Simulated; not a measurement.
The calculation used DFT PBE, scalar-relativistic, plane waves, PAW. Settings: cutoff 420 eV, Γ-centred meshes spaced at most about 0.3 Å⁻¹, and about 0.25 Å⁻¹ or finer for metals (2π included), Gaussian smearing. No spin polarisation.

All energies are static (0 K, no zero-point motion).

Two relaxed structures of Hf3F2:

1.

```
Hf F
1.0
    -1.65947    1.65947    7.53549
     1.65947   -1.65947    7.53549
     1.65947    1.65947   -7.53549
Hf F
3 2
Direct
  0.63993 0.63993 0.00000
  0.36007 0.36007 0.00000
  0.00000 0.00000 0.00000
  0.75000 0.25000 0.50000
  0.25000 0.75000 0.50000
```

2.

```
Hf F
1.0
     3.20936    0.00000    0.00000
    -1.60468    2.77938    0.00000
     0.00000    0.00000   10.49545
Hf F
3 2
Cartesian
  0.0000 1.8529 2.4599
  1.6047 0.9265 8.0356
  0.0000 0.0000 0.0000
  1.6047 0.9265 3.8013
  0.0000 1.8529 6.6941
```

Task: Which is lower in energy, and by how much?

Result: Cell 2 is lower, by 124 meV/atom. Cell 1 has space group I4/mmm (No. 139), 16.6 Å³/atom and no gap on its mesh; cell 2 has space group P-3m1 (No. 164), 18.7 Å³/atom and no gap. Counting F atoms around Hf (those within 1.25 times the shortest such distance or 1.15 times the sum of covalent radii; the shortest distance is added where it is long for a bond; a slash parts the counts of unlike sites), cell 1 has Hf 4/8 from 4.1 Å and cell 2 has Hf 3/6 from 4.2 Å. Both come from invented guesses.

Weakly bound directions are ill-defined at this level, which has no dispersion term (P-3m1), and this can change margins and order among such cells. These runs have no spin–orbit coupling, which can matter for Hf. Cells relaxed within their symmetry can be saddle points.
